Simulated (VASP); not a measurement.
# Co: free atom by spin multiplicity

Co, atom in box, 1 atom in the cell. PBEsol, fixed spin multiplicity; PAW potentials Co (PBE set).

Vacuum (Å): 15.

## Input

INCAR.step1:
```
SYSTEM = Co
PREC = Accurate
ENCUT = 700
EDIFF = 1E-5
NELM = 70
ALGO = All
ISMEAR = 0
SIGMA = 0.002
LREAL = .FALSE.
LASPH = .TRUE.
LMAXMIX = 4
LORBIT = 11
LWAVE = .FALSE.
LCHARG = .FALSE.
GGA = PS
ISYM = 0
ISPIN = 2
NBANDS = 14
NUPDOWN = 1
MAGMOM = 1
```

INCAR.step2, as INCAR.step1 but for:
```
- NUPDOWN = 1
- MAGMOM = 1
+ NUPDOWN = 3
+ MAGMOM = 3
```

INCAR.step3 changes the same tags again: MAGMOM = 5; NUPDOWN = 5.

KPOINTS:
```
k-points
0
Gamma
  1 1 1
```

POSCAR:
```
Co
1.0
   15.0000000000      0.0000000000      0.0000000000
    0.0000000000     15.3000000000      0.0000000000
    0.0000000000      0.0000000000     15.6000000000
Co
1
Direct
    0.5000000000      0.5000000000      0.5000000000
```

Commands (each step's output is kept before the next begins):
```
cat potpaw_PBE.64/Co/POTCAR > POTCAR
cp INCAR.step1 INCAR
mpirun -np 4 vasp_gam > vasp.out
rm WAVECAR CHG
cp INCAR.step2 INCAR
mpirun -np 4 vasp_gam > vasp.out
rm WAVECAR CHG
cp INCAR.step3 INCAR
mpirun -np 4 vasp_gam > vasp.out
```

## Result

- Unpaired electrons plus one, at the lowest energy: 4
- Energy of the lowest multiplicity (eV, against VASP's reference atom): -1.93

Energy by multiplicity:

| Unpaired electrons plus one | Energy (eV) | Whole occupations |
|---|---|---|
| 2 | 0.492 | yes |
| 4 | 0.000 | yes |
| 6 | 3.532 | yes |

Limits: A fixed number of unpaired electrons doesn't make a pure spin state.

VASP 6.6.1 took 1440 s on 4 cores (AMD EPYC 9R45 (Zen 5)), a shared host.
